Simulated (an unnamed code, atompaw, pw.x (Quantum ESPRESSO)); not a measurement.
## Te (bcc): variants of one PAW (atompaw) potential in the solid

| Item | Value |
| --- | --- |
| Element | tellurium (Te) |
| Generator | atompaw 4.2.0.5 |
| Type | PAW |
| Functional | PBEsol |
| Relativity | scalar-relativistic |
| Frozen core | [Kr] |
| Valence charge | 16 |
| Reference configuration | 4d10 5s1.75 5p4.25 |
| Partial waves | 5s (bound): rc 1.75 bohr; 5s channel at 0.65 Ry: rc 1.95 bohr; 5p (bound): rc 1.95 bohr; 5p channel at -0.1 Ry: rc 1.95 bohr; 4d (bound): rc 1.60 bohr; 4d channel at -2 Ry: rc 1.95 bohr |
| Local potential | bessel scheme, radius 1.90 bohr |
| Core correction | smooth core density matched at 1.10 bohr |
| Augmentation charge | besselshape compensation charge, radius 1.45 bohr; PAW radius 1.95 bohr; waves and projectors: custom polynom vanderbiltortho |

Crystal test: bcc Te in pw.x 7.5, no spin, 12³ k-points, Fermi–Dirac smearing 0.01 Ry, cutoffs set for each file from its atomic test. The reference is all-electron LAPW (unnamed code) with the same functional, mesh and smearing; V0 and B0 come from Birch–Murnaghan fits to the pressures at five volumes. Errors are pseudo minus all-electron; Δ is the rms difference of the E(V) curves that follow from these fits, minima aligned, over ±6 % about the mean V0. Mesh and smearing are coarse, so the numbers serve the comparison and aren't converged zero-temperature values; the lattice is a test structure that the element need not adopt.

All-electron: a0 = 3.776 Å (V0 = 26.93 Å³/atom), B0 = 64.5 GPa.

2 further variants are left out: they gave no file fit for a test, a broken result, the same result as the base, or pressures whose basis-set error rivals the error shown.

| change | cutoffs (Ry) | pw.x | a0 (Å) | a0 error (%) | B0 error (%) | Δ (meV/atom) | mean pressure error (GPa) |
| --- | --- | --- | --- | --- | --- | --- | --- |
| base | 120/900 | converged | 3.788 | +0.29 | -0.5 | 3.4 | +0.59 |
| all radii scaled by about 0.90 (s 1.58, p 1.76, d 1.44 bohr); local potential bessel scheme, radius 1.72 bohr; augmentation besselshape compensation charge, radius 1.30 bohr; PAW radius 1.76 bohr; waves and projectors: custom polynom vanderbiltortho; core correction smooth core density matched at 1.00 bohr | 170/900 | failed: no self-consistency to 1e-9 Ry within 70 iterations | – | – | – | – | – |
| all radii scaled by about 1.23 (s 2.14, p 2.40, d 1.96 bohr); local potential bessel scheme, radius 2.34 bohr; augmentation besselshape compensation charge, radius 1.78 bohr; PAW radius 2.40 bohr; waves and projectors: custom polynom vanderbiltortho; core correction smooth core density matched at 1.34 bohr | 85/850 | converged | 3.798 | +0.56 | -1.1 | 6.5 | +1.15 |

Question: Give the row for: all radii scaled by about 1.16 (s 2.02, p 2.26, d 1.86 bohr); local potential bessel scheme, radius 2.20 bohr; augmentation besselshape compensation charge, radius 1.68 bohr; PAW radius 2.26 bohr; waves and projectors: custom polynom vanderbiltortho; core correction smooth core density matched at 1.28 bohr.

Answer: pw.x: converged; mean pressure error (GPa): +0.84; a0 (Å): 3.792; a0 error (%): +0.42; B0 error (%): -0.4; Δ (meV/atom): 4.8.

Timing: 4 of the runs behind this (atompaw) took 2.1 to 2.2 s of wall time each, on one thread of AMD EPYC 9R45. Launch command: `atompaw < Te.input > Te.log`. The hosts were shared with other jobs, which can slow a run.
